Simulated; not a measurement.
Geometry optimisation: input, command and trajectory.

```yaml
crystal:
  lattice:
    - [5.1806512196, 0.0, 0.0]
    - [-2.5903256097, 4.4865755643, 0.0]
    - [0.0, 0.0, 4.0899882161]
  atoms:
    - { symbol: Rb, position: [0.3333333333, 0.6666666667, 0.5] }
    - { symbol: Rb, position: [0.6666666667, 0.3333333333, 0.5] }
    - { symbol: Nb, position: [0.0, 0.0, 0.0] }
basis:
  ecutwfc: 420
kpoints:
  mp_grid: { grid: [6, 6, 4] }
hamiltonian:
  xc: pbe
scf:
  occupations: { method: gaussian, width: 0.1 }
  lower_state_search: "off"
output:
  forces: true
  stress: true
  eigenvalues: true
relax:
  adjacent_minimum: "off"
  f_tol: 0.04
  max_steps: 70
  cell: { stress_tol: 0.4 }
```

```bash
dft run input.yaml --threads 1 --pin off --max-ram 2560MiB --backend cpu --events-out ev --progress --plain --runs-dir out
```

Method: DFT PBE, scalar-relativistic, plane waves, PAW.

Of 13 frames 9 are shown, positions in Å and forces in eV/Å; the SCF threshold varies from step to step. Steps run on the plane waves of an earlier cell, with a Pulay correction in the pressure. The basis is chosen afresh for the last frame, the zero of the energies, and at times for earlier ones too; energy and pressure step there, also at an unchanged geometry. Here that happened at step 11 (-18 meV/atom, 0.7 GPa); the frames before carry an error of that size.

```xyz
3
Lattice="5.1807 0.0000 0.0000 -2.5903 4.4866 0.0000 0.0000 0.0000 4.0900" Properties=species:S:1:pos:R:3:forces:R:3 pbc="T T T" step=1 free_energy_over_end_meV_per_atom=640.25 pressure_GPa=6.84
Rb    0.0000    2.9910    2.0450    0.0000    0.0000    0.0000
Rb    2.5903    1.4955    2.0450    0.0000    0.0000    0.0000
Nb    0.0000    0.0000    0.0000    0.0000    0.0000    0.0000
3
Lattice="5.4332 0.0000 0.0000 -2.7166 4.7053 0.0000 0.0000 0.0000 4.0323" Properties=species:S:1:pos:R:3:forces:R:3 pbc="T T T" step=2 free_energy_over_end_meV_per_atom=461.45 pressure_GPa=3.93
Rb    0.0000    3.1369    2.0162    0.0000    0.0000    0.0000
Rb    2.7166    1.5684    2.0162    0.0000    0.0000    0.0000
Nb    0.0000    0.0000    0.0000    0.0000    0.0000    0.0000
3
Lattice="5.9250 0.0000 0.0000 -2.9625 5.1312 0.0000 0.0000 0.0000 3.6924" Properties=species:S:1:pos:R:3:forces:R:3 pbc="T T T" step=4 free_energy_over_end_meV_per_atom=208.00 pressure_GPa=1.26
Rb    0.0000    3.4208    1.8462    0.0000    0.0000    0.0000
Rb    2.9625    1.7104    1.8462    0.0000    0.0000    0.0000
Nb    0.0000    0.0000    0.0000    0.0000    0.0000    0.0000
3
Lattice="6.1068 0.0000 0.0000 -3.0534 5.2886 0.0000 0.0000 0.0000 3.4926" Properties=species:S:1:pos:R:3:forces:R:3 pbc="T T T" step=5 free_energy_over_end_meV_per_atom=126.39 pressure_GPa=0.84
Rb    0.0000    3.5257    1.7463    0.0000    0.0000    0.0000
Rb    3.0534    1.7629    1.7463    0.0000    0.0000    0.0000
Nb    0.0000    0.0000    0.0000    0.0000    0.0000    0.0000
3
Lattice="6.2604 0.0000 0.0000 -3.1302 5.4217 0.0000 0.0000 0.0000 3.2974" Properties=species:S:1:pos:R:3:forces:R:3 pbc="T T T" step=6 free_energy_over_end_meV_per_atom=67.05 pressure_GPa=0.71
Rb    0.0000    3.6145    1.6487    0.0000    0.0000    0.0000
Rb    3.1302    1.8072    1.6487    0.0000    0.0000    0.0000
Nb    0.0000    0.0000    0.0000    0.0000    0.0000    0.0000
3
Lattice="6.6820 0.0000 0.0000 -3.3410 5.7868 0.0000 0.0000 0.0000 3.0970" Properties=species:S:1:pos:R:3:forces:R:3 pbc="T T T" step=8 free_energy_over_end_meV_per_atom=28.91 pressure_GPa=-1.03
Rb    0.0000    3.8579    1.5485    0.0000    0.0000    0.0000
Rb    3.3410    1.9289    1.5485    0.0000    0.0000    0.0000
Nb    0.0000    0.0000    0.0000    0.0000    0.0000    0.0000
3
Lattice="6.5632 0.0000 0.0000 -3.2816 5.6839 0.0000 0.0000 0.0000 3.0443" Properties=species:S:1:pos:R:3:forces:R:3 pbc="T T T" step=9 free_energy_over_end_meV_per_atom=22.90 pressure_GPa=0.15
Rb    0.0000    3.7893    1.5221    0.0000    0.0000    0.0000
Rb    3.2816    1.8946    1.5221    0.0000    0.0000    0.0000
Nb    0.0000    0.0000    0.0000    0.0000    0.0000    0.0000
3
Lattice="6.5585 0.0000 0.0000 -3.2792 5.6798 0.0000 0.0000 0.0000 3.0710" Properties=species:S:1:pos:R:3:forces:R:3 pbc="T T T" step=10 free_energy_over_end_meV_per_atom=22.57 pressure_GPa=-0.02
Rb    0.0000    3.7866    1.5355    0.0000    0.0000    0.0000
Rb    3.2792    1.8933    1.5355    0.0000    0.0000    0.0000
Nb    0.0000    0.0000    0.0000    0.0000    0.0000    0.0000
3
Lattice="6.6507 0.0000 0.0000 -3.3254 5.7597 0.0000 0.0000 0.0000 3.0611" Properties=species:S:1:pos:R:3:forces:R:3 pbc="T T T" step=13 free_energy_over_end_meV_per_atom=0.00 pressure_GPa=0.26
Rb    0.0000    3.8398    1.5305    0.0000    0.0000    0.0000
Rb    3.3254    1.9199    1.5305    0.0000    0.0000    0.0000
Nb    0.0000    0.0000    0.0000    0.0000    0.0000    0.0000
```

The start puts this composition into another compound's structure type, which needn't suit it. At the end the space group is P6/mmm (tolerance 0.05 Å).

The run took 34 s on 1 thread of Intel(R) Xeon(R) Platinum 8488C (Sapphire Rapids), on a shared host, peak memory 0.42 GiB.

The k mesh is coarse.